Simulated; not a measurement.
TiTe, relaxed from a rocksalt start to space group R-3m (read at 0.02 Å)

Level of theory: DFT, PBE, scalar-relativistic, collinear spin; plane waves to 420 eV with PAW datasets, 10×10×5 k-mesh, Gaussian smearing of 0.05 eV; PAW files: the program's generated set soft_2.

```yaml
crystal:
  lattice:
    - [0.00000, 2.88996, 2.88996]
    - [2.88996, 0.00000, 2.88996]
    - [5.68062, 5.68062, 0.09931]
  atoms:
    - { symbol: Ti, position: [0.50000, 0.50000, 0.25000] }
    - { symbol: Te, position: [0.00000, 0.00000, 0.00000] }
    - { symbol: Ti, position: [0.50000, 0.50000, 0.75000] }
    - { symbol: Te, position: [0.00000, 0.00000, 0.50000] }
```

The start was a prototype's sites filled with these elements. The Crystallography Open Database lists the compound in space group P63/mmc, so this is a trial structure.

Magnetic state: antiferromagnetic, site spin moments Ti 1.27, -1.27 μB.

The run above is the reference. The same cell was run again with other input settings; several of them aren't fit for production, so the rows show the settings' effect and aren't properties of the material.

```tsv
keys changed	outcome	ΔE (meV/atom)	P (GPa)	gap on the mesh (eV)	cell moment (μB)	largest force component (eV/Å)	SCF iterations	rough core-seconds	new warnings
none (reference)	converged	0.0	0.0	metal	0.00	0.000	–	–	–
scf.algorithm: "direct_min"	converged	0.0	0.0	metal	0.00	0.000	10	130	anti translation declined; other magnetic order
scf.mixing.preconditioner: "resta"	converged	0.0	0.0	metal	0.00	0.000	15	40	anti translation declined; other magnetic order
```

ΔE is the energy with the smearing extrapolated to zero. It is left out where the change alters the Hamiltonian or the spin treatment. The varied runs start from atomic densities (corrected by the program's trained start where that serves), with the default search for lower states unless a row changes it, while the reference went on from a saved state, so a magnet may end in another state whatever the setting.

Q: What happens with these changes: basis.ecutwfc: 420 → "600 eV"?

A: outcome converged, ΔE (meV/atom) -1.1, P (GPa) 0.0, gap on the mesh (eV) metal, cell moment (μB) 0.00, largest force component (eV/Å) 0.000, SCF iterations 14, rough core-seconds 60, new warnings anti translation declined; other magnetic order.

Q: What happens with these changes: basis.ecutwfc: 420 → "550 eV"; hamiltonian.xc: "pbe" → "lda"?

A: outcome converged, P (GPa) -7.0, gap on the mesh (eV) metal, cell moment (μB) 0.00, largest force component (eV/Å) 0.000, SCF iterations 13, rough core-seconds 60, new warnings anti translation declined; other magnetic order.

2 further runs (cut off, refused for memory, with changed atoms or starts, or in doubt) are left out.

Of the reference: Spin–orbit coupling, which matters for such heavy elements, is left out. The run wasn't fully tested for a lower electronic state. The program found that the saved state from which it went on wasn't the lowest. Site moments are of spin, integrated over atomic spheres.

Hardware for the timed runs behind this: 2 threads of Arm Neoverse V2. The hosts were shared with other jobs. The program was a development build.
